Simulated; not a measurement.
Molecular dynamics on a 2×2×1 supercell (16 atoms) of AlBSb2 (ordering on zincblende), relaxed with r2SCAN. Forces come from PBE: constant energy and volume (NVE), velocities drawn at 450 K, steps of 2 fs. Classical nuclei, no spin polarisation; a few dozen steps show the first response, not equilibrium. The structure comes from a prototype and may be hypothetical.

```yaml
crystal:
  lattice:
    - [8.0129652118, 0.0, 0.0]
    - [0.0, 8.0129652118, 0.0]
    - [0.0, 0.0, 5.8800653132]
  atoms:
    - { symbol: B, position: [0.0, 0.0, 0.0] }
    - { symbol: Sb, position: [0.0, 0.25, 0.2148476423] }
    - { symbol: Al, position: [0.25, 0.25, 0.5] }
    - { symbol: Sb, position: [0.25, 0.0, 0.7851523577] }
    - { symbol: B, position: [0.0, 0.5, 0.0] }
    - { symbol: Sb, position: [0.0, 0.75, 0.2148476423] }
    - { symbol: Al, position: [0.25, 0.75, 0.5] }
    - { symbol: Sb, position: [0.25, 0.5, 0.7851523577] }
    - { symbol: B, position: [0.5, 0.0, 0.0] }
    - { symbol: Sb, position: [0.5, 0.25, 0.2148476423] }
    - { symbol: Al, position: [0.75, 0.25, 0.5] }
    - { symbol: Sb, position: [0.75, 0.0, 0.7851523577] }
    - { symbol: B, position: [0.5, 0.5, 0.0] }
    - { symbol: Sb, position: [0.5, 0.75, 0.2148476423] }
    - { symbol: Al, position: [0.75, 0.75, 0.5] }
    - { symbol: Sb, position: [0.75, 0.5, 0.7851523577] }
kpoints:
  mp_grid: { grid: [2, 2, 2] }
hamiltonian:
  xc: pbe
scf:
  occupations: { method: fermi_dirac, width: 0.039 }
md:
  ensemble: nve
  temperature: 450
  timestep: 2.0
  n_steps: 20
  initial_velocities: maxwell_boltzmann
  seed: 1042
```

Command: `dft run input.yaml --threads 4 --pin off --max-ram 3686MiB --backend cpu --events-out ev --progress --plain --runs-dir out`.

Question: What wall time did it need on 4 threads of Intel(R) Xeon(R) Processor @ 2.50GHz (Skylake/Cascade Lake), with other jobs on the host, and what peak of host memory did it reach?

Answer: About 3.8 min, with a peak of 1.2 GiB.

```csv
step,t (fs),T (K),free energy F from step 0 (meV/atom),kinetic energy (meV/atom),largest force (eV/Å)
0,0,450,0.0,54.5,0.20
1,2,444,0.8,53.8,0.31
2,4,427,2.8,51.7,0.61
3,6,401,5.9,48.6,0.93
4,8,369,9.9,44.7,1.23
5,10,333,14.3,40.3,1.50
6,12,298,18.6,36.1,1.71
7,14,267,22.4,32.3,1.85
8,16,243,25.2,29.5,1.90
9,18,228,27.0,27.7,1.86
10,20,223,27.6,27.1,1.73
11,22,226,27.3,27.4,1.53
12,24,235,26.2,28.4,1.29
13,26,247,24.7,29.9,1.24
14,28,260,23.1,31.5,1.24
15,30,272,21.7,32.9,1.22
16,32,281,20.6,34.0,1.19
17,34,286,19.9,34.7,1.15
18,36,287,19.8,34.7,1.09
19,38,283,20.3,34.3,1.15
20,40,275,21.3,33.3,1.21
```

The temperature starts at 450 K, is lowest at step 10 (223 K, 20 fs) and ends at 275 K. The atoms start on their lattice sites with kinetic energy alone, so much of it first passes into potential energy. The conserved energy stays within 0.15 meV an atom. By the last step the atoms have moved 0.10 Å in the root mean square, the drift of the whole cell taken out, 0.16 Å at most.

Positions (Å) and forces (eV/Å) at step 20:
```
B   -0.014  -0.021   0.022     0.151  -0.023  -0.130
Sb  -0.036   2.018   1.220     0.500  -0.130   0.041
Al   1.994   2.120   2.927    -0.490  -0.341   0.094
Sb   1.979   0.051   4.584     0.082  -0.025   0.230
B    0.063   4.034   0.039    -0.441  -0.071  -0.423
Sb   0.047   5.995   1.353    -0.220   0.186  -0.461
Al   2.122   6.008   2.950    -0.384  -0.010   0.327
Sb   2.085   4.026   4.684    -0.443   0.245  -0.065
B    3.959   0.044   0.025    -0.130  -0.033   0.035
Sb   3.985   2.100   1.305     0.098  -0.743  -0.494
Al   6.015   1.861   2.880    -0.018   0.298   0.007
Sb   5.958   0.032   4.677     0.124  -0.958   0.127
B    4.087   3.958  -0.058    -0.058   0.150   0.162
Sb   4.010   5.936   1.214     0.301   0.568  -0.565
Al   5.961   5.990   2.918     0.190   0.192   0.450
Sb   5.987   3.890   4.500     0.738   0.694   0.664
```
